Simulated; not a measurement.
# Ru (fcc type): a single-point run

Wanted: a converged single-point run for Ru (fcc type), and a check of what comes out.

Method: DFT, PBEsol, all-electron LAPW, scalar-relativistic.

### 1 The starting structure

It takes space group Fm-3m (No. 225, cubic). Conventional cell: a = 3.811 Å, b = 3.811 Å, c = 3.811 Å, α = 90.00°, β = 90.00°, γ = 90.00°. Ru (site symmetry m-3m) is surrounded by 12 Ru at 2.69 Å.

As a file:

```
Ru
1.0
     0.00000    1.90541    1.90541
     1.90541    0.00000    1.90541
     1.90541    1.90541    0.00000
Ru
1
Cartesian
  0.0000 0.0000 0.0000
```

### 2 The calculation

Contents of input.yaml:

```yaml
crystal:
  lattice:
    - [0.0, 1.9054056433, 1.9054056433]
    - [1.9054056433, 0.0, 1.9054056433]
    - [1.9054056433, 1.9054056433, 0.0]
  atoms:
    - { symbol: Ru, position: [0.0, 0.0, 0.0] }
kpoints:
  mp_grid: { grid: [16, 16, 16] }
  band_path:
    path:
      - [0.0, 0.0, 0.0]
      - [0.5, 0.0, 0.5]
      - [0.625, 0.25, 0.625]
      - [0.375, 0.375, 0.75]
      - [0.0, 0.0, 0.0]
      - [0.5, 0.5, 0.5]
      - [0.5, 0.25, 0.75]
      - [0.5, 0.0, 0.5]
    npoints: 5
scf:
  occupations: { method: fermi_dirac, width: 0.05 }
  mixing: { algorithm: broyden, beta: 1.0, ndim: 1, preconditioner: none }
  max_iter: 80
hamiltonian:
  xc: pbesol
  pseudopotentials: { kind: all_electron, lapw: { basis_error: 0.00025 } }
output:
  forces: true
  stress: true
  eigenvalues: true
```

On the command line:

```console
$ dft run input.yaml --threads 1 --pin off --max-ram 2048MiB --backend cpu --events-out ev --progress --plain --runs-dir out
```

What it wrote:

```text
LAPW: plane waves up to 9.034 Å⁻¹, error target 2.5e-4 eV per atom; small_component_spin mean_spin; Ru in spheres of 1.347 Å, 32 of its electrons in bands, Dirac shells []
Engine: dft
Pseudopotentials: kind: all_electron
Pseudopotential: Ru, LAPW, valence charge 32, Koelling and Harmon's equation, gaussian nucleus
Functional definition: PBEsol
  exchange = pbesol_x
  correlation = pbesol_c
Crystal: 1 atoms, lattice volume = 13.835 Å³
Basis set: ecut = 310.9750869433892 eV, 169 PW (Γ), exchange–correlation at level 2
Bands: 20, of which v1, the nominal top of the filled ones, is band 16 counted from 1 (15 counted from 0)
Symmetry: 48 space group operations
Space group: Fm-3m (ITA 225), of the structure as read, at distance tolerance 2.4e-5 Å
k-points: 145 of 4096
Non-local potential: Ru, projectors of the file, none
Initial density: superposition of atomic densities (chi_scale 0.1, normalization cell)
Initial wavefunctions: plane waves of lowest kinetic energy (no species holds an atomic orbital)
Functional: x = pbesol(κ = 0.804, μ = 0.12345679012345678), c = pbesol(β = 0.046)
iter 1 solved again at ethr=4.62e-4 eV; its pass at ethr=1.00e-1 eV (dr2=1.48e-1 eV) is discarded
SCF iter   1: F=—  HF=-123233.574394 eV  |F-HF|=—  |Δ(HF+E_count)|=         —  Δρ=4.65e-2  dr2=1.49e-1  ethr=4.62e-4  ⟨swp⟩=2.7  Hψ=17923  notcnv=0
SCF iter   2: F=—  HF=-123234.233898 eV  |F-HF|=—  |Δ(HF+E_count)|=   6.60e-1  Δρ=4.64e-2  dr2=1.67e-1  ethr=4.62e-4  ⟨swp⟩=3.1  Hψ=9804  notcnv=0  κ⁻¹=1.0e0(r=1)
iter 3 solved again at ethr=4.40e-7 eV; its pass at ethr=4.62e-4 eV (dr2=1.41e-4 eV) is discarded
SCF iter   3: F=—  HF=-123232.896556 eV  |F-HF|=—  |Δ(HF+E_count)|=    1.34e0  Δρ=1.57e-3  dr2=1.41e-4  ethr=4.40e-7  ⟨swp⟩=3.2  Hψ=14460  notcnv=0  κ⁻¹=1.0e0(r=1)
SCF iter   4: F=—  HF=-123232.888354 eV  |F-HF|=—  |Δ(HF+E_count)|=         —  Δρ=2.36e-4  dr2=6.31e-6  ethr=4.40e-7  ⟨swp⟩=3.0  Hψ=8889  notcnv=0  κ⁻¹=1.0e0(r=1)
the basis was enlarged: its passes take 162.8 KiB over the memory plan, 1 of 1 planned eigensolver slots
SCF iter   5: F=—  HF=-123232.887935 eV  |F-HF|=—  |Δ(HF+E_count)|=   4.20e-4  Δρ=1.24e-4  dr2=1.49e-6  ethr=1.97e-8  ⟨swp⟩=3.0  Hψ=8615  notcnv=0  κ⁻¹=1.0e0(r=1)
SCF iter   6: F=—  HF=-123232.887802 eV  |F-HF|=—  |Δ(HF+E_count)|=   1.32e-4  Δρ=2.35e-5  dr2=3.88e-8  ethr=4.64e-9  ⟨swp⟩=2.7  Hψ=8428  notcnv=0  κ⁻¹=1.0e0(r=1)
SCF iter   7: F=—  HF=-123232.887803 eV  |F-HF|=—  |Δ(HF+E_count)|=   4.43e-7  Δρ=3.64e-5  dr2=1.01e-7  ethr=1.21e-10  ⟨swp⟩=3.0  Hψ=8945  notcnv=0  κ⁻¹=1.0e0(r=1)
SCF iter   8: F=-123232.887802 eV  HF=-123232.887802 eV  |F-HF|=3.35e-10  |Δ(HF+E_count)|=   8.20e-7  Δρ=3.47e-7  dr2=1.28e-11  ethr=1.21e-10  ⟨swp⟩=3.0  Hψ=8784  notcnv=0
SCF 1 converged in 8 iterations: F = -123232.887802 eV  dr2 = 1.28e-11
NSCF: frozen V_eff on 36 k-points
SCF converged after 8 iterations
Stability not checked: this state was not tested for a lower state beside it, because the mixer in use, unlike msr1, does not test its closes by its own steps (another_mixer; see scf.mixing.algorithm and scf.lower_state_search)
Free energy (F): -123232.887802 eV
Harris-Foulkes:  -123232.887802 eV  (|F-HF|=3.35e-10)
Internal energy: -123232.878261 eV  (E = F + TS)
E sigma→0 (E₀):  -123232.883032 eV
Entropy (-TS):   -0.009541 eV (-9.541 meV/atom)
Fermi energy:    24.989924 eV
--- Per-component energies (eV) ---
  E_band       = -4984.963922
  E_kinetic    = 128134.124800
  E_xc         = -3577.911808
  E_electrostatic = -247789.091253  (all electrons and nuclei)
  E_smearing   = -0.009541  (= −TS)
  E_closure    = 0.000000  (closes the sum)
  E_atoms      = -123222.846137  (free atoms, spherical and without spin; not in F)
  Σ components = -123232.887802   (vs F -123232.887802, Δ=0.00e0)
  Basis errors (estimates in eV, not in F): energy 5.5e-5 per atom: plane waves 4.4e-5 (2.3e-5 summed), levels above the bands 1.6e-118, relativity 1.2e-8, radial functions 1.1e-5, core shells 2.8e-8; eigenvalues (radial functions only) 2.3e-7; not estimated: angular momenta, meshes, grids; target (lapw.basis_error) 2.5e-4; muffin-tin radii Ru 1.347 Å
--- Forces (eV/Å), atoms counted from 1 ---
  atom   1  Ru     0.00000000    -0.00000000     0.00000000
  max |Σ_I F_I| component: 1.36e-31 eV/Å
--- Stress (GPa, compression-positive) ---
      -10.486323       0.000000      -0.000000
        0.000000     -10.486323      -0.000000
       -0.000000      -0.000000     -10.486323
  P = ⅓ Tr σ = -10.4863 GPa (-104.863 kbar)
--- Band table (eV; the first three rows and the last of 145) ---
  k-point 0: bands = ["-418.3898", "-418.3898", "-418.3898", "-244.7444", "-244.7444", "-244.7444", "-244.7319", "-244.7319", "-47.9582", "-17.3817", "-17.3817", "-17.3817", "17.0892", "22.4310", "22.4310", "22.4310", "24.8354", "24.8354", "39.7698", "45.2600"]
  k-point 1: bands = ["-418.3898", "-418.3898", "-418.3898", "-244.7444", "-244.7444", "-244.7444", "-244.7319", "-244.7319", "-47.9519", "-17.4219", "-17.3869", "-17.3869", "17.2528", "22.3455", "22.4998", "22.4998", "24.7915", "24.7915", "40.0398", "44.5213"]
  k-point 2: bands = ["-418.3898", "-418.3898", "-418.3898", "-244.7444", "-244.7444", "-244.7444", "-244.7319", "-244.7319", "-47.9339", "-17.5356", "-17.4019", "-17.4019", "17.7139", "22.1422", "22.6714", "22.6714", "24.7061", "24.7061", "40.7565", "43.0347"]
  k-point 144: bands = ["-418.3898", "-418.3898", "-418.3898", "-244.7444", "-244.7444", "-244.7444", "-244.7319", "-244.7319", "-47.7347", "-18.0455", "-18.0455", "-17.7618", "20.1400", "21.5667", "21.5667", "24.4796", "27.1651", "35.2459", "35.2459", "36.7293"]
```

Wall time 13 s (1 thread, shared host).

### 3 Checking the result

This run ends as converged. Convergence says nothing about whether the input makes sense.

The suspect setting: scf.mixing.algorithm is broyden; scf.mixing.beta is 1.0; scf.mixing.ndim is 1; scf.mixing.preconditioner is none. What could go wrong: mixing too aggressive. Here it converged all the same; such a setting changes the road, not the converged state. Several mixing settings were changed at once, so this run can't tell how much each is to blame.

To check: delete scf.mixing.algorithm, scf.mixing.beta, scf.mixing.ndim and scf.mixing.preconditioner (the default then holds).

### 4 A check with that setting changed

Besides the cure, the input differs in scf.max_iter.

input.yaml: that of step 2 with these lines changed.

```diff
@@ -22,4 +22,2 @@
   occupations: { method: fermi_dirac, width: 0.05 }
-  mixing: { algorithm: broyden, beta: 1.0, ndim: 1, preconditioner: none }
-  max_iter: 80
 hamiltonian:
```

On the command line:

```console
$ dft run input.yaml --threads 1 --pin off --max-ram 2048MiB --backend cpu --events-out ev --progress --plain --runs-dir out
```

Excerpt of the output:

```text
[...]
Basis set: ecut = 310.9750869433892 eV, 169 PW (Γ), exchange–correlation at level 2
[...]
k-points: 145 of 4096
[...]
SCF iter   1: F=—  HF=-123233.574394 eV  |F-HF|=—  |Δ(HF+E_count)|=         —  Δρ=4.65e-2  dr2=1.49e-1  ethr=4.62e-4  ⟨swp⟩=2.8  Hψ=17919  notcnv=0
preconditioner: auto → none  [metal: Δε(μ)=0.019 eV  Ē_g=11.360 eV  σ=0.050 eV  W_gap=0.10  n_scr=8 (ndim 8)  ℏωp=28.2 eV  f_vac=0.000  D(μ)=0.85/eV (n_scr^D=14)  sad-step TF]
[...]
SCF iter   2: F=—  HF=-123232.916864 eV  |F-HF|=—  |Δ(HF+E_count)|=   6.58e-1  Δρ=9.82e-3  dr2=9.59e-3  ethr=3.00e-5  ⟨swp⟩=2.0  Hψ=14972  notcnv=0
[...]
SCF iter   5: F=—  HF=-123232.887803 eV  |F-HF|=—  |Δ(HF+E_count)|=   5.77e-5  Δρ=1.15e-4  dr2=1.20e-6  ethr=3.78e-7  ⟨swp⟩=2.0  Hψ=8315  notcnv=0
SCF iter   6: F=-123232.887803 eV  HF=-123232.887803 eV  |F-HF|=5.79e-9  |Δ(HF+E_count)|=   2.52e-7  Δρ=2.60e-6  dr2=3.92e-10  ethr=3.76e-9  ⟨swp⟩=2.0  Hψ=8318  notcnv=0
[...]
SCF converged after 6 iterations
Free energy (F): -123232.887803 eV
[...]
E sigma→0 (E₀):  -123232.883033 eV
[...]
Fermi energy:    24.989845 eV
[...]
  P = ⅓ Tr σ = -10.4867 GPa (-104.867 kbar)
[...]
```

Wall time 9.5 s (1 thread, shared host).

```csv
run,ending,energy change,pressure (GPa),gap (eV),force (eV/Å),cycles,time
first try,converged,0.0 meV/atom,-10.5,0.00,0.00,8,13 s
second try,converged,0,-10.5,0.00,0.00,6,9.5 s
```

### 5 Summary of results

| quantity | value |
| --- | --- |
| first try | converged, 8 SCF cycles |
| setting under test | mixing.algorithm broyden, mixing.beta 1.0, mixing.ndim 1, preconditioner none |
| second try | converged, 6 SCF cycles |
| total energy | -123232.8878 eV |
| pressure | -10.49 GPa |
| gap on the mesh | none (metal on this mesh) |
| largest force | 0.000 eV/Å |

What this shows: Both runs end at the same energy: the doubtful setting did not spoil the result here, but it cost 8 cycles against 6.
